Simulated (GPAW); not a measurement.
AgAu:

```
CELL_PARAMETERS angstrom
3.05738 0.00000 0.00000
0.00000 3.05738 0.00000
0.00000 0.00000 4.29529
ATOMIC_POSITIONS crystal
Ag 0.00000 0.00000 0.00000
Au 0.50000 0.50000 0.50000
```

The cell was built by a generator and needn't be a form met in nature.

Base run:

| Quantity | Value |
| --- | --- |
| Program | GPAW 26.7.0 |
| Functional | LDA |
| Potentials or basis | PAW data sets generated in the run's folder for this functional |
| Cutoff | 600 eV |
| Basis | pw |
| k mesh | 9 × 9 × 6 |
| Occupations | fermi-dirac, width 0.05 eV |
| Spin | no spin polarisation |

Its results: band gap on the k mesh none (metal or under the smearing width); pressure -18.4 GPa.

Q: The run is repeated on the same cell with these changes: potentials or basis from PAW data sets generated in the run's folder for this functional to JTH PAW 2.0, LDA; valence electrons from 28 to 22. What comes out?

A: Band gap on the k mesh none (metal or under the smearing width); pressure -19.2 GPa.

Caveats: with these Cu and Au data sets, volumes or pressures lay over 1.5 % or 2 GPa off other programs in two to four cells of ten (some runs); the program truncates these outside data sets (some runs).

Not every run made on this cell is shown here.

Time and hardware: of two timed runs behind this (LDA single point; inputs of 2 atoms), the shorter took 25 s of wall time and the longer 31 s, on one thread of Intel Xeon Platinum 8488C (Sapphire Rapids). The hosts were shared, so the times are rough.
